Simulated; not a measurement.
AlP:

```
Al P
1.0
     0.00000    2.82125    2.82125
     2.82125    0.00000    2.82125
     2.82125    2.82125    0.00000
Al P
1 1
Cartesian
  2.8213 2.8213 2.8213
  0.0000 0.0000 0.0000
```

The cell was built by a generator and needn't be a form met in nature.

| Property | Result |
| --- | --- |
| Program | unnamed code |
| Task | relaxation of cell and atoms |
| Functional | revPBE |
| Dispersion | D3(BJ) |
| Potentials or basis | built-in PAW |
| Cutoff | 420 eV (not typed: the program's choice for these potentials) |
| k mesh | 8 × 8 × 8 |
| Occupations | fermi-dirac, width 0.05 eV |
| Spin | no spin polarisation |

At the start: volume 22.46 Å³/atom.

Q: Where does the relaxation end?

A: It ends after 6 steps and the volume is 15.35 Å³/atom (-31.6 %); space group Fm-3m (No. 225, to 0.05 Å).

Step by step:
| step | energy change (eV) | largest force (eV/Å) | volume (Å³) |
| --- | --- | --- | --- |
| 1 | 0.0000 | 0.0000 | 44.91 |
| 2 | -0.7253 | 0.0000 | 38.66 |
| 3 | -1.1772 | 0.0000 | 33.01 |
| 4 | -1.2193 | 0.0000 | 29.61 |
| 5 | -1.2343 | 0.0000 | 30.70 |
| 6 | -1.2335 | 0.0000 | 30.70 |

Final structure:
```
Al P
1.0
     0.00000    2.48518    2.48518
     2.48518    0.00000    2.48518
     2.48518    2.48518    0.00000
Al P
1 1
Cartesian
  2.4852 2.4852 2.4852
  0.0000 0.0000 0.0000
```

Caveat: the volume moved by over 15 %; the plane-wave basis is chosen anew once the cell has moved, so the energies of steps on either side of that aren't comparable; pairwise dispersion overbinds metals, which lowers pressure and volume; the PAW data sets come from PBE, with cores solved anew for the run's functional, which leaves a small shift of forces and pressure.

Timing: the revPBE+D3(BJ) cell relaxation behind this (2 atoms in its input) took 2.7 s (wall time) on 2 threads of Arm Neoverse V2, with a peak memory of 0.29 GiB. The command was `dft run input.yaml --threads 2 --pin off --max-ram 5632MiB --backend cpu --events-out ev --progress --plain --runs-dir out`. The host was shared, and the program was a development build.
